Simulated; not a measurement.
This guess for SiCl5 is about to be relaxed.

```cif
data_structure
_symmetry_space_group_name_H-M 'Pm'
_symmetry_Int_Tables_number 6
_cell_length_a 4.3453
_cell_length_b 6.0279
_cell_length_c 7.4164
_cell_angle_alpha 90.000
_cell_angle_beta 96.663
_cell_angle_gamma 90.000
_cell_volume 192.95
loop_
_atom_site_label
_atom_site_type_symbol
_atom_site_symmetry_multiplicity
_atom_site_Wyckoff_symbol
_atom_site_fract_x
_atom_site_fract_y
_atom_site_fract_z
_atom_site_occupancy
Si1 Si 1 a 0.47529 0.00000 0.32094 1
Cl1 Cl 1 a 0.05420 0.00000 0.21512 1
Cl2 Cl 1 a 0.99951 0.00000 0.95349 1
Cl3 Cl 2 c 0.69444 0.30818 0.50924 1
Cl4 Cl 1 a 0.38573 0.00000 0.04022 1
```

Computed with DFT PBE, scalar-relativistic, plane waves, PAW. Cutoff 420 eV, Gaussian smearing, Γ-centred meshes. Cell and atoms relax first on a coarse mesh, the cell is then made exact in the group found at 0.06 to 0.08 Å, and last on a converged mesh; the steps can't lower the symmetry of their start. No spin polarisation.

A guess keeps its type if space group and coordination stay and the shape of the cell changes little (axis ratios within about 15 %, angles within 6°); the volume may change.

**Question.** Does this structure survive the relaxation?

**Answer.** It doesn't keep its type. The symmetry stays Pm (No. 6). The volume per atom grows by 75.3 %, from 32.2 to 56.4 Å³. The shortest distance goes from 1.73 Å (Cl–Cl) to 2.02 Å (Si–Cl). Counting neighbours within 15 % of an atom's shortest distance, the start has Cl 1/2/3, Si 2 and the end Cl 1, Si 4. In detail, at the end around Si lie 4 Cl at 2.02–2.09 Å; Cl on a site of symmetry m has 1 Si at 2.02 Å; Cl on a second site of symmetry m is surrounded by 1 Cl at 2.66 Å; 2 more sites not described.

```yaml
crystal:
  lattice:
    - [6.40076, 0.00000, 0.00000]
    - [0.00000, 7.33618, 0.00000]
    - [-1.36623, 0.00000, 7.20301]
  atoms:
    - { symbol: Si, position: [0.42080, 0.00000, 0.35409] }
    - { symbol: Cl, position: [0.09952, 0.00000, 0.31591] }
    - { symbol: Cl, position: [0.18039, 0.00000, 0.80975] }
    - { symbol: Cl, position: [0.54768, 0.22752, 0.48747] }
    - { symbol: Cl, position: [0.54768, 0.77248, 0.48747] }
    - { symbol: Cl, position: [0.50756, 0.00000, 0.09356] }
```

The zero of energy is the elements' standard structures at the same level (Cl₂ as a molecule); no fitted shifts are applied.

**Question.** At what energy does it end?

**Answer.** −0.83 eV/atom.

The last run used a 6×4×4 mesh (in the run's order of axes) for its 6-atom cell and Gaussian smearing of 0.10 eV. No dispersion correction is applied, so the spacing and binding between layers, chains or molecules are poorly described. An odd number of electrons in the primitive cell allows no gap without spin; a larger cell or a magnetic state could open one. The cell is a metal run without spin; a magnetic state may lie lower. A structure relaxed within its symmetry needn't be a true minimum. Another cell of the same search, in P-3m1, lies 253 meV/atom lower, so this cell isn't the stable form at this level.

In counts of neighbours, a slash parts the counts of unlike sites.

Cost: 4 of the runs behind this (PBE cell relaxation; inputs of 6 to 12 atoms) took 72 s to 17 min of wall time each, on one thread of AMD EPYC (Zen 3). Launch command: `dft run input.yaml --threads 1 --pin off --max-ram 2560MiB --backend cpu --events-out ev --progress --plain --runs-dir out`. The hosts were shared, and the program was a development build.
